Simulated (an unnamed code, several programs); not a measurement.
LiTlSe2, ordered on the wurtzite lattice (Pmc2_1) with 8 atoms a cell, relaxed with r2SCAN in the unnamed code (plane waves, PAW): space group Pmc2_1 (No. 26), orthorhombic; a = 4.262 Å, b = 7.365 Å, c = 6.972 Å in the conventional setting, 27.36 Å³ an atom. Li has 4 Se at 2.53–2.58 Å; Tl has 4 Se at 2.66–2.68 Å; Se has 2 Li at 2.56–2.58 Å and 2 Tl at 2.68 Å; Se has 2 Li at 2.53 Å and 2 Tl at 2.66–2.68 Å. The cell was then scaled with its shape and fractional coordinates held, which makes it stiffer than a relaxed compression. Values at 0 K without nuclear motion; spin polarisation is off, and the phase may be a hypothetical one.

```tsv
V (Å³/atom)	E (meV/atom)
25.716	14.07
27.357	0.00
28.178	2.96
28.999	11.18
```

Q: Pass a cubic E = c₀ + c₁u + c₂u² + c₃u³, with u = V − 27.562 Å³, through these points.

A: c₀ = 0.19, c₁ = +1.854, c₂ = 4.490, c₃ = -0.3183 (meV and Å³).

Q: Where is the minimum, and what bulk modulus follows?

A: dE/du = 0 at u = -0.202, so V₀ = 27.36 Å³. B = V₀ d²E/dV² = 27.36 × (2c₂ + 6c₃u) = 27.36 × 9.366 = 256 meV/Å³, and 1 meV/Å³ is 0.16022 GPa: 41 GPa. A third-order Birch-Murnaghan fit to all five points gives 27.36 Å³ and 41 GPa.

Q: Predict the energy and the pressure at the withheld volume, 26.537 Å³.

A: With u = -1.025: E ≈ 3.35 meV and P = −dE/dV ≈ +1.34 GPa. The run gives 3.31 meV and, from its stress, +1.33 GPa.

Time and hardware: 5 of the runs behind this (r2SCAN single point; inputs of 8 atoms) took 15 to 19 s of wall time each (median 18 s), on 2 threads of Intel Xeon 6975P-C (Granite Rapids). Launch command: `dft run input.yaml --threads 2 --pin off --max-ram 3686MiB --backend cpu --events-out ev --progress --plain --runs-dir out`. The hosts were shared with other jobs. The unnamed code was a development build.
